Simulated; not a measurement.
Structure relaxation of ZrS3

Method: DFT PBE, scalar-relativistic, plane waves, PAW. Cutoff 420 eV, Γ-centred k mesh, Gaussian smearing, no spin polarisation in the final step.

The start is a random cell of ZrS3 without symmetry, drawn with lower limits on the distances.

```
CELL_PARAMETERS angstrom
3.89500 0.00000 0.00000
2.45539 6.00504 0.00000
2.75386 0.33861 4.78244
ATOMIC_POSITIONS crystal
Zr 0.75632 0.69230 0.39478
S 0.43683 0.16516 0.73023
S 0.06583 0.52968 0.93345
S 0.09082 0.87610 0.30819
```

Cell and atoms relax at zero pressure; the relaxation can't lower the symmetry of the start. After a coarse first stage the cell is made exact in the group found at 0.06 Å.

Formation energies are uncorrected and refer to the elements' standard structures at the same level.

Task: Which crystal results?

Result: It ends in Cm (No. 8). Conventional cell: a = 9.121 Å, b = 3.571 Å, c = 5.794 Å, β = 99.8°. Around Zr lie 7 S at 2.51–2.77 Å; around S on Wyckoff site a (1 atom of the primitive cell) lie 1 S at 2.15 Å; S on Wyckoff site a (1 atom of the primitive cell) has 1 S at 2.15 Å; around S on Wyckoff site a (1 atom of the primitive cell) lie 2 Zr at 2.51 Å.

Space group Cm (No. 8). a = 9.121 Å, b = 3.571 Å, c = 5.794 Å, α = 90.00°, β = 99.78°, γ = 90.00°
| atom | site | symmetry | x | y | z |
| --- | --- | --- | --- | --- | --- |
| Zr | 2a | m | 0.3168 | 0.0000 | 0.6043 |
| S | 2a | m | 0.2490 | 0.5000 | 0.2629 |
| S | 2a | m | 0.1073 | 0.5000 | 0.5231 |
| S | 2a | m | 0.4400 | 0.5000 | 0.8729 |

Task: What are its volume, energy, density and gap?

Result: The volume per atom is 23.3 Å³ and the density is 3.3 g/cm³. The energy over the elements is -0.983 eV/atom and the gap on the 8×6×6 mesh is 0.94 eV.

The final run used a 8×6×6 mesh on its 4-atom cell and 0.02 eV smearing. No dispersion correction is applied, so the spacing between layers, chains or molecules is poorly fixed, and with it the volume and density. A structure relaxed within its symmetry needn't be a true minimum.

Timing: 4 timed runs behind this (inputs of 2 to 32 atoms) took 11 s to 8.6 min of wall time each, on 1 to 10 threads of Intel Xeon Platinum 8259CL (Skylake/Cascade Lake), where recorded. Launch command of the longest: `dft run input.yaml --threads 1 --pin off --max-ram 2560MiB --backend cpu --events-out ev --progress --plain --runs-dir out`. Some hosts were shared, so the times are rough. The program was a development build.
